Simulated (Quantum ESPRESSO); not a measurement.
The system is TiS.

```xyz
4
Lattice="3.2476 0.0000 3.2476 0.0000 3.2476 0.0000 -3.2476 0.0000 3.2476" Properties=species:S:1:pos:R:3 pbc="T T T"
Ti    0.0000    0.0000    0.0000
S     1.6238    1.6238    1.6238
Ti    0.0000    0.0000    3.2476
S    -1.6238    1.6238    1.6238
```

The cell comes from a database or a generator and needn't be the stable form of this composition.

Base run:

```yaml
Program: Quantum ESPRESSO 7.5
Functional: RPBE
Potentials_or_basis: PseudoDojo 0.4.1 SR LDA standard
Cutoff: 1143 eV
Density_cutoff: 4572 eV
k_mesh: 4 × 5 × 4
Occupations: gaussian, width 0.05 eV
Spin: collinear spin, antiferromagnetic start
Starting_moments: "[2.0, 0.0, -2.0, -0.0] μB"
Hubbard_terms: Ti d U = 2 eV
```

Its results: band gap on the k mesh 0.44 eV; pressure -1.3 GPa; net moment 0.00 μB per cell; site moments Ti +1.50, -1.50; S -0.00 μB.

Problem. After a change of settings the same cell gave: band gap on the k mesh none (metal or under the smearing width); pressure -9.8 GPa; net moment 0.00 μB per cell; site moments Ti +1.40, -1.40; S +0.00 μB. Which change was it?
A. functional from RPBE to LDA
B. functional from RPBE to PBE
C. functional from RPBE to PW91
D. functional from RPBE to PBEsol

Solution. D.

PBEsol binds more tightly than RPBE, so the same cell stands under less pressure.

Caveats: some runs use coarse meshes; the potentials were made for another functional, which shifts forces and pressure; an odd mesh through Γ misses points on the zone boundary, where band edges often lie (some runs).

Run times: 6 timed runs behind this (inputs of 4 atoms) took 73 to 93 s of wall time each (median 74 s), on 2 MPI ranks of Arm Neoverse V2. Of these: PW91+U single point, 73 s; PBE+U single point, 73 s; RPBE+U single point, 74 s; PBEsol+U single point, 87 s; LDA+U single point, 93 s. The times give a sense of scale, and aren't a controlled comparison. The hosts were shared with other jobs.
